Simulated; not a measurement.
All numbers below come from DFT PBE, scalar-relativistic, plane waves, PAW. All cells share a 420 eV cutoff and Γ-centred k meshes spaced at most about 0.3 Å⁻¹ (about 0.25 or finer for metals, 2π included). No spin polarisation.

Temperature and zero-point effects are left out.

Question: Which of these relaxed structures of Hf₄Cl₃ is the lowest in energy?
A.

```
Hf Cl
1.0
     3.32701    0.00000    0.00000
    -1.66350    2.88127    0.00000
     0.00000    0.00000   16.79139
Hf Cl
4 3
Direct
  0.00000 0.00000 0.73108
  0.00000 0.00000 0.26892
  0.66667 0.33333 0.86918
  0.33333 0.66667 0.13082
  0.33333 0.66667 0.62442
  0.66667 0.33333 0.37558
  0.00000 0.00000 0.00000
```

B.

```
Hf Cl
1.0
     3.34321    0.00000    0.00000
    -1.67161    2.89531    0.00000
     0.00000    0.00000   35.03646
Hf Cl
8 6
Direct
  0.33333 0.66667 0.74847
  0.33333 0.66667 0.60996
  0.00000 0.00000 0.67923
  0.66667 0.33333 0.25153
  0.66667 0.33333 0.39004
  0.00000 0.00000 0.32077
  0.66667 0.33333 0.96687
  0.33333 0.66667 0.03313
  0.66667 0.33333 0.79927
  0.66667 0.33333 0.55927
  0.33333 0.66667 0.20073
  0.33333 0.66667 0.44073
  0.00000 0.00000 0.91635
  0.00000 0.00000 0.08365
```

C.

```
Hf Cl
1.0
     3.35623    0.00000    0.00000
    -1.67811    2.90658    0.00000
     0.00000    0.00000   35.04804
Hf Cl
8 6
Cartesian
  1.6781 0.9689 3.6579
  0.0000 1.9377 31.3901
  0.0000 1.9377 1.2861
  1.6781 0.9689 33.7620
  0.0000 1.9377 23.6897
  0.0000 0.0000 21.3744
  1.6781 0.9689 11.3583
  0.0000 0.0000 13.6737
  0.0000 0.0000 5.4367
  0.0000 0.0000 29.6114
  1.6781 0.9689 25.4546
  1.6781 0.9689 19.6066
  0.0000 1.9377 9.5934
  0.0000 1.9377 15.4414
```

Answer: C. The next of these, B, lies 11 meV/atom higher. Forms: C P-3m1; B P-3m1; A P-3m1. Counting Cl atoms around Hf (those within 1.25 times the shortest such distance or 1.15 times the sum of covalent radii; a plus sign parts nearer from farther groups; the shortest distance is added where it is long for a bond; a slash parts the counts of unlike sites): C has Hf 3/3+3 from 4.6 Å; B has Hf 3/6+6 from 4.6 Å; A has Hf 3. All come from invented guesses.

For metals, differences of a few meV/atom aren't resolved. Weakly bound directions are ill-defined at this level, which has no dispersion term (P-3m1 at 24.4 Å³/atom, P-3m1 at 24.2 Å³/atom, P-3m1 at 23.0 Å³/atom), and this can change margins and order among such cells. These runs have no spin–orbit coupling, which can matter for Hf. In P-3m1 at 23.0 Å³/atom an odd number of electrons in the primitive cell allows no gap without spin; a larger cell or a magnetic state could open one. A magnetic state wasn't ruled out in cells without spin, among them P-3m1 at 23.0 Å³/atom. Cells relaxed within their symmetry can be saddle points. Some structure types and database cells were kept out of the candidates from the start, so a known form may be missing.
